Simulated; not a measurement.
**Zr-91 NMR of the central transition in Zr3N4**

Cell: a structure deposited in the COD, its atoms then relaxed with PBE in this cell.

Space group I-43d (No. 220); a = 6.7400 Å.

```csv
site,Wyckoff,site symmetry,x,y,z
Zr,12a,-4..,0.3750,0.0000,0.2500
N,16c,.3.,0.0687,0.0687,0.0687
```

One atom of each set is listed; the run and its k-mesh use a cell of 14 atoms with edges of 5.84, 5.84, 5.84 Å.

Computed with an electronic-structure code: DFT, r2SCAN, plane waves and PAW (field gradients read without the response of the frozen cores, which leaves them typically 4 to 6 % off), scalar-relativistic, 500 eV cutoff, Γ-centred 6×6×6 k-points, Fermi–Dirac smearing 0.02 eV.

Zr-91 has I = 5/2 and Q = -176.0 mb (Pyykkö 2018); at 11.7 T its Larmor frequency is ν₀ = 46.5 MHz. Only the quadrupole interaction is simulated: positions count from each site's isotropic chemical shift, and shift anisotropy, dipolar and J coupling are left out.

Task: Simulate the second-order pattern (static powder, Gaussian broadening 70 kHz) of site Zr (8 N at 2.23–2.44 Å).

Result: The calculation gives C_Q = -42.8 MHz and η = 0.00, so ν_Q = 6.42 MHz and the centre of gravity lies at -5076 ppm (-236 kHz).

| offset (kHz) | height |
| --- | --- |
| -855.5 | 7 |
| -796.1 | 79 |
| -736.6 | 100 |
| -677.2 | 65 |
| -617.8 | 52 |
| -558.4 | 45 |
| -498.9 | 41 |
| -439.5 | 38 |
| -380.1 | 36 |
| -320.7 | 35 |
| -261.3 | 34 |
| -201.8 | 33 |
| -142.4 | 33 |
| -83.0 | 33 |
| -23.6 | 31 |
| 35.9 | 27 |
| 95.3 | 27 |
| 154.7 | 29 |
| 214.1 | 32 |
| 273.5 | 37 |
| 333.0 | 46 |
| 392.4 | 71 |
| 451.8 | 56 |
| 511.2 | 5 |

An axis of threefold or higher order runs through Zr, so V_zz lies along it and η is zero.

Without spin–orbit coupling (the program notes it for Zr) the gradients can shift by some per cent, and by up to a factor of two, as the program warns.

Run time: the run behind this (14 atoms in its input) took 19 s of wall time on one thread of AMD EPYC 9R14 (Zen 4), with a peak memory of 0.81 GiB. Launch command: `dft run input.yaml --threads 1 --pin off --max-ram 3072MiB --backend cpu --events-out ev --progress --plain --runs-dir out`. The host was shared with other jobs. The program was a development build.
